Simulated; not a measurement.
All numbers below come from an electronic-structure code, DFT PBE, scalar-relativistic, plane waves, PAW. All cells share a 420 eV cutoff and Γ-centred k meshes spaced at most about 0.3 Å⁻¹ (about 0.25 or finer for metals, 2π included). No spin polarisation.

Each guess is relaxed in cell and atoms at zero pressure, on a coarse mesh first where it starts far from rest and then on a converged one. The steps can't lower the symmetry of the start, but it can rise. Energies are static (0 K, no zero-point motion).

Two unrelaxed guesses for Li3ZrN2:

A.

```
Li Zr N
1.0
     3.32893    0.00000    0.00000
     0.00000    3.32893    0.00000
     0.00000    0.00000    5.53747
Li Zr N
3 1 2
Direct
  0.00000 0.00000 0.00000
  0.50000 0.00000 0.67563
  0.00000 0.50000 0.32437
  0.50000 0.50000 0.00000
  0.50000 0.00000 0.26714
  0.00000 0.50000 0.73286
```

B.

```
Li Zr N
1.0
     3.24260    0.00000    0.00000
    -1.62130    2.80817    0.00000
     0.00000    0.00000    7.88609
Li Zr N
3 1 2
Direct
  0.66667 0.33333 0.88488
  0.66667 0.33333 0.11512
  0.66667 0.33333 0.50000
  0.33333 0.66667 0.00000
  0.33333 0.66667 0.32855
  0.33333 0.66667 0.67145
```

**Question.** Where do they end, and which end is lower?

**Answer.** A ends lower, by 0.72 eV/atom. A: P-4m2 at 10.2 Å³/atom → P-4m2 at 12.7 Å³/atom; B: P-6m2 at 12.0 Å³/atom → P-6m2 at 14.4 Å³/atom. Counting N atoms around Li and Zr (those within 1.25 times the shortest such distance or 1.15 times the sum of covalent radii, 1.27 where that leaves under three; a plus sign parts nearer from farther groups; the shortest distance is added where it exceeds 1.18 times the sum of covalent radii; a slash parts the counts of unlike sites), the end of A has Li 1+1/4, Zr 4 and the end of B has Li 3/6 from 2.9 Å, Zr 2. End of A. Conventional cell: a = 4.206 Å, c = 4.322 Å. Around Li on a site of symmetry -4m2 lie 4 N at 2.15 Å, 4 Li at 2.91 Å, 4 Zr at 2.97 Å and 4 Li at 3.13 Å; around Zr lie 4 N at 2.15 Å and 12 Li at 2.91–3.13 Å; N is surrounded by 1 Li at 1.88 Å, 2 Li at 2.15 Å, 2 Zr at 2.15 Å and 1 Li at 2.45 Å; 1 more site not described. End of B. Conventional cell: a = 3.445 Å, c = 8.415 Å. Around Li on a site of symmetry 3m lie 3 N at 1.99 Å, 1 Li at 2.18 Å and 3 Zr at 2.84 Å; around Zr lie 2 N at 2.03 Å, 6 Li at 2.84 Å and 6 Zr at 3.44 Å; N has 3 Li at 1.99 Å and 1 Zr at 2.03 Å; 1 more site not described.

Ends held by symmetry can be saddle points. Neither end is the lowest form computed: that has space group P4mm (No. 99) and lies 38 meV/atom below the better end. Some structure types and database cells were kept out of the candidates from the start, so a known form may be missing.
